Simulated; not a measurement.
# GeCl2: one candidate of a structure search, part 2 of 2

Where does this trial cell of GeCl2 go when cell and atoms are let free?

DFT PBE+D3(BJ), scalar-relativistic, plane waves, PAW. The steps go on from the part before.

**4. Relaxation on the finer mesh**

The end of the coarse run is made exact in the group found at a tolerance of 0.06 Å and reduced to its primitive cell.

File input.yaml:

```yaml
crystal:
  lattice:
    - [3.8860293424, 0.0, 0.0]
    - [-1.9430146712, 3.3654001304, 0.0]
    - [0.0, 0.0, 13.1547642117]
  atoms:
    - { symbol: Ge, position: [0.0, 0.0, 0.0] }
    - { symbol: Ge, position: [0.0, 0.0, 0.5] }
    - { symbol: Cl, position: [0.6666666667, 0.3333333333, 0.8868941427] }
    - { symbol: Cl, position: [0.3333333333, 0.6666666667, 0.1131058573] }
    - { symbol: Cl, position: [0.6666666667, 0.3333333333, 0.6131058573] }
    - { symbol: Cl, position: [0.3333333333, 0.6666666667, 0.3868941427] }
basis:
  ecutwfc: 420
kpoints:
  mp_grid: { grid: [6, 6, 2] }
hamiltonian:
  xc: pbe
  dispersion: d3bj
scf:
  occupations: { method: gaussian, width: 0.02 }
output:
  forces: true
  stress: true
  eigenvalues: true
relax:
  adjacent_minimum: "off"
  f_tol: 0.01
  max_steps: 80
  cell: { stress_tol: 0.05 }
```

The run is started by

```console
> dft run input.yaml --threads 1 --pin off --max-ram 2048MiB --backend cpu --events-out ev --progress --plain --runs-dir out
```

Output, shortened:

```text
Warning: RAYON_NUM_THREADS=1 ignored (pool sized by the plan → 1); use --threads N
[...]
Pseudopotentials: kind: paw
Pseudopotential: Ge, paw, valence charge 14, recommended cutoff 420 eV (normal), Ge.paw
Pseudopotential: Cl, paw, valence charge 7, recommended cutoff 420 eV (normal), Cl.paw
Functional definition: PBE
[...]
Crystal: 6 atoms, lattice volume = 172.039 Å³
Basis set: ecut = 420 eV, 3391 PW (Γ), exchange–correlation on 54×54×180 points (8 copies of the dense FFT grid, shifted against one another)
Bands: 34, of which v1, the nominal top of the filled ones, is band 28 counted from 1 (27 counted from 0)
Symmetry: 24 space group operations
Space group: P63/mmc (ITA 194), of the structure as read, at distance tolerance 5.6e-5 Å
k-points: 14 of 72
[...]
SCF iter   1: F=—  HF=-12913.623642 eV  |F-HF|=—  |Δ(HF+E_count)|=         —  Δρ=1.33e-3  dr2=4.33e-3  ethr=1.77e-3  ⟨swp⟩=7.3  Hψ=1964  notcnv=0
[...]
WARN: dispersion: an atom stands within reach of a switch of its C6 between two reference coordination numbers of its element: through that C6 alone, e_disp changes by 0.025 eV or more while the distances to its neighbours run over a stretch of 0.05 Å that contains this geometry (sites [...]
        0.000000       0.006190      -0.000000
        0.000000      -0.000000       0.006692
  P = ⅓ Tr σ = 0.0064 GPa (0.064 kbar)
--- Band table (eV; the first three rows and the last of 14) ---
[...]
--- Relaxed structure (3 steps of the walk, 3 accepted, 1 SCFs on fresh bases) ---
  F+E_penalty+E_count = -12913.62338034 eV   max|allowed force component| = 2.598e-3 eV/Å   (the final SCF, on the basis selected at the relaxed cell)
  cell:  # Å, volume = 172.5983 Å³
    - [3.8807723994382517, 5.741517053808198e-33, 1.2559568555205433e-33]
    - [-1.9403861997191258, 3.3608474842190166, -9.387471543139894e-34]
    - [4.251593294497303e-33, -1.2147409412849438e-33, 13.233339550939016]
  atoms:
    - { symbol: Ge, position: [-7.0643983958863485e-34, 3.0521263362790626e-34, 1.6472184286297693e-83] }
    - { symbol: Ge, position: [-3.351467323912988e-34, 9.15637900883719e-34, 0.5] }
    - { symbol: Cl, position: [0.6666666666666666, 0.3333333333333333, 0.8872133379726314] }
    - { symbol: Cl, position: [0.3333333333333333, 0.6666666666666666, 0.11278666202736884] }
    - { symbol: Cl, position: [0.6666666666666666, 0.3333333333333333, 0.6127866620273689] }
    - { symbol: Cl, position: [0.3333333333333333, 0.6666666666666666, 0.3872133379726313] }
```

Run time: 17 s. Hardware: 1 thread of Arm Neoverse V2, shared host; peak memory 0.41 GiB.

Step by step:

| step | energy from step 1 (eV/cell) | largest force component (eV/Å) | pressure (GPa) | volume (Å³) |
| --- | --- | --- | --- | --- |
| 1 | 0.0000 | 0.0049 | 0.02 | 172.04 |
| 2 | -0.0003 | 0.0028 | 0.00 | 172.16 |
| 3 | -0.0003 | 0.0026 | 0.01 | 172.60 |
| 4 | -0.0003 | 0.0026 | 0.01 | 172.60 |

Step 1 is the start. Step 4 repeats the geometry before it on a plane-wave basis chosen anew for that cell, so its energy need not be comparable with the rows above.

|  | before | after | change |
| --- | --- | --- | --- |
| a (Å) | 3.886 | 3.881 | -0.1 % |
| b (Å) | 3.886 | 3.881 | -0.1 % |
| c (Å) | 13.155 | 13.233 | +0.6 % |
| volume (Å³/atom) | 28.67 | 28.77 | +0.3 % |
| shortest distance (Å) | 2.692 | 2.692 | 0.0 % |
| space group (0.01 Å) | P6_3/mmc | P6_3/mmc | same |

Forces and stress were held to the start's 24 operations: a distortion of lower symmetry was not tested.

**5. Changing settings: ecutwfc 350 eV, ecutrho_ratio 9, scf.algorithm direct_min**

File input.yaml:

```yaml
crystal:
  lattice:
    - [3.8807723994, 0.0, 0.0]
    - [-1.9403861997, 3.3608474842, 0.0]
    - [0.0, 0.0, 13.2333395509]
  atoms:
    - { symbol: Ge, position: [0.0, 0.0, 0.0] }
    - { symbol: Ge, position: [0.0, 0.0, 0.5] }
    - { symbol: Cl, position: [0.6666666667, 0.3333333333, 0.887213338] }
    - { symbol: Cl, position: [0.3333333333, 0.6666666667, 0.112786662] }
    - { symbol: Cl, position: [0.6666666667, 0.3333333333, 0.612786662] }
    - { symbol: Cl, position: [0.3333333333, 0.6666666667, 0.387213338] }
basis:
  ecutwfc: "350 eV"
  ecutrho_ratio: 9
kpoints:
  mp_grid: { grid: [6, 6, 2] }
hamiltonian:
  xc: pbe
  dispersion: d3bj
scf:
  occupations: { method: gaussian, width: 0.02 }
  algorithm: direct_min
output:
  forces: true
  eigenvalues: true
  stress: true
```

The run is started by

```console
> dft run input.yaml --threads 1 --pin off --max-ram 2048MiB --backend cpu --events-out ev --progress --plain --runs-dir out
```

Output, shortened:

```text
Warning: basis.ecutwfc = 350 eV is below the records' recommended 420 eV, and the density's cutoff is lower with it unless basis.ecutrho_ratio is high enough to keep the records' density cutoff: compare with a run at a higher cutoff
Warning: RAYON_NUM_THREADS=1 ignored (pool sized by the plan → 1); use --threads N
[...]
[... 4 set-up lines as earlier in the session ...]
[...]
Crystal: 6 atoms, lattice volume = 172.598 Å³
Basis set: ecut = 350 eV, 2543 PW (Γ), exchange–correlation on 72×72×250 points (8 copies of the dense FFT grid, shifted against one another)
Bands: 34, of which v1, the nominal top of the filled ones, is band 28 counted from 1 (27 counted from 0)
[... 2 set-up lines as earlier in the session ...]
k-points: 14 of 72
[...]
SCF iter   1: F=—  HF=-12913.602884 eV  |F-HF|=—  |Δ(HF+E_count)|=         —  Δρ=1.41e-3  dr2=4.54e-3  ethr=1.77e-3  ⟨swp⟩=5.4  Hψ=1860  notcnv=0
[...]
WARN: dispersion: an atom stands within reach of a switch of its C6 between two reference coordination numbers of its element: through that C6 alone, e_disp changes by 0.025 eV or more while the distances to its neighbours run over a stretch of 0.05 Å that contains this geometry (sites [...]
SCF converged after 6 iterations
Stability not checked: this state was not tested for a lower state beside it, because a direct minimisation reached the state, and no test of it is asked (direct_minimisation; see scf.lower_state_search)
Free energy (F): -12913.604366 eV
[...]
E sigma→0 (E₀):  -12913.604366 eV
Fermi energy:    3.375747 eV
[...]
--- Forces (eV/Å), atoms counted from 1 ---
  atom   1  Ge     0.00000000    -0.00000000     0.00000000
  atom   2  Ge     0.00000000     0.00000000    -0.00000000
  atom   3  Cl    -0.00000000    -0.00000000    -0.00217178
  atom   4  Cl    -0.00000000     0.00000000     0.00217178
  atom   5  Cl     0.00000000    -0.00000000     0.00217178
  atom   6  Cl    -0.00000000     0.00000000    -0.00217178
[...]
--- Stress (GPa, compression-positive) ---
        0.004226      -0.000000      -0.000000
        0.000000       0.004226       0.000000
       -0.000000       0.000000       0.003314
  P = ⅓ Tr σ = 0.0039 GPa (0.039 kbar)
--- Band table (eV; the first three rows and the last of 14) ---
[...]
```

Run time: 10 s. Hardware: 1 thread of Arm Neoverse V2, shared host; peak memory 0.51 GiB.

```
    run     ending  energy change  pressure (GPa)  gap (eV)  force (eV/Å)  cycles  time
 step 4  converged              0             0.0      2.57          0.00       -  17 s
variant  converged  +3.2 meV/atom             0.0      2.57          0.00       6  10 s
```

Changing the cutoff, numerical grids and solver moves the energy by +3.2 meV/atom. The log warns that the cutoff is under what these potentials recommend, so the shift holds truncation error. These settings are too coarse to quote as the system's properties.

**6. Outcome**

What follows sums up all 2 parts. Changes of volume or cell count from the first structure of part 1.

```
                                                              quantity                                                                        value
                                symmetry at the end (tolerance 0.02 Å)                                               space group P6_3/mmc (No. 194)
                                                     conventional cell  a = 3.881 Å, b = 3.881 Å, c = 13.233 Å, α = 90.00°, β = 90.00°, γ = 120.00°
                                                                volume                                                                28.77 Å³/atom
energy over the elements (uncorrected; H, N, O, F and Cl as molecules)                                                                -0.88 eV/atom
                                                       gap on the mesh                                                                      2.57 eV
```

In words: The space group P6_3/mmc (No. 194) is kept, and the volume per atom grows by 36.2 % from the first guess. It lies below the elements, which doesn't yet make it stable: competing phases were not computed in this session. No finished test with a distortion of lower symmetry is shown, so the end may be a saddle point. The log warns that the dispersion term switches its coefficients with the atoms' coordination near these geometries, so kinks or extra dips may come from it and not from the bonding.
